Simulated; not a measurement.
A generator proposed this cell of TaTi3N4.

```cif
data_structure
_symmetry_space_group_name_H-M 'P-6m2'
_symmetry_Int_Tables_number 187
_cell_length_a 6.1882
_cell_length_b 6.1882
_cell_length_c 3.0362
_cell_angle_alpha 90.000
_cell_angle_beta 90.000
_cell_angle_gamma 120.000
_cell_volume 100.69
loop_
_atom_site_label
_atom_site_type_symbol
_atom_site_symmetry_multiplicity
_atom_site_Wyckoff_symbol
_atom_site_fract_x
_atom_site_fract_y
_atom_site_fract_z
_atom_site_occupancy
Ti1 Ti 3 k 0.16667 0.33333 0.50000 1
Ta1 Ta 1 f 0.66667 0.33333 0.50000 1
N1 N 1 a 0.00000 0.00000 0.00000 1
N2 N 3 j 0.00000 0.50000 0.00000 1
```

All numbers below come from an electronic-structure code, DFT PBE, scalar-relativistic, plane waves, PAW. Cutoff 420 eV; k points 3×3×6 on the computed 8-atom cell (Γ-centred); Gaussian smearing, width 0.10 eV; collinear spin from starting moments 1.0 1.0 1.0 0.0 0.0 0.0 0.0 0.0 μB.

Formation energies are uncorrected and refer to the elements' standard structures at the same level (N₂ as a molecule).

**Question.** Estimate its pressure, forces and energy as it stands.

**Answer.** The pressure is -37.5 GPa (the mean over three directions, positive in compression), the largest force is 0.64 eV/Å, and the energy is −0.93 eV/atom against the elements. The shortest distance is 2.34 Å.

**Question.** Is it a good guess?

**Answer.** A rough one: relaxing gains about 0.37 eV/atom (the start's value is from the coarse mesh, so the gain is rough) in 13 ionic steps and ends at −1.30 eV/atom on the finer mesh. The symmetry stays P-6m2 (No. 187). The volume per atom shrinks by 19.4 %, from 12.6 to 10.2 Å³. The shortest distance goes from 2.34 Å (Ta–N and Ti–N) to 2.15 Å (Ti–N). Conventional cell: a = 5.834 Å, c = 2.755 Å. Around Ti lie 6 N at 2.15–2.19 Å, 6 Ti at 2.75–2.98 Å and 2 Ta at 2.92 Å; Ta is surrounded by 6 N at 2.18 Å, 2 Ta at 2.75 Å and 6 Ti at 2.92 Å; around N on a site of symmetry -6m2 lie 6 Ti at 2.15 Å; 1 more site not described.

The last run used collinear spin, a 6×6×14 mesh (in the run's order of axes) for its 8-atom cell and Gaussian smearing of 0.10 eV. These runs have no spin–orbit coupling, which can matter for Ta. Another magnetic order may lie lower. The relaxation can't lower the symmetry of the start, and the grade says only how near the guess is to its own end. Symmetry constrained the relaxation, so the result can be a saddle point. Another cell of TaTi3N4 relaxed alike, in P-6m2, lies 26 meV/atom lower, so this cell isn't the stable form at this level.

Wall time of the runs with 8 atoms in the input, where recorded: PBE single point, 13 s; PBE cell relaxation (3 runs), 70 s to 4.3 min each. They ran on one thread of Intel Xeon 6975P-C (Granite Rapids). Launch command: `dft run input.yaml --threads 1 --pin off --max-ram 2560MiB --backend cpu --events-out ev --progress --plain --runs-dir out`. The times give a sense of scale, and aren't a controlled comparison. The hosts were shared, and the program was a development build.
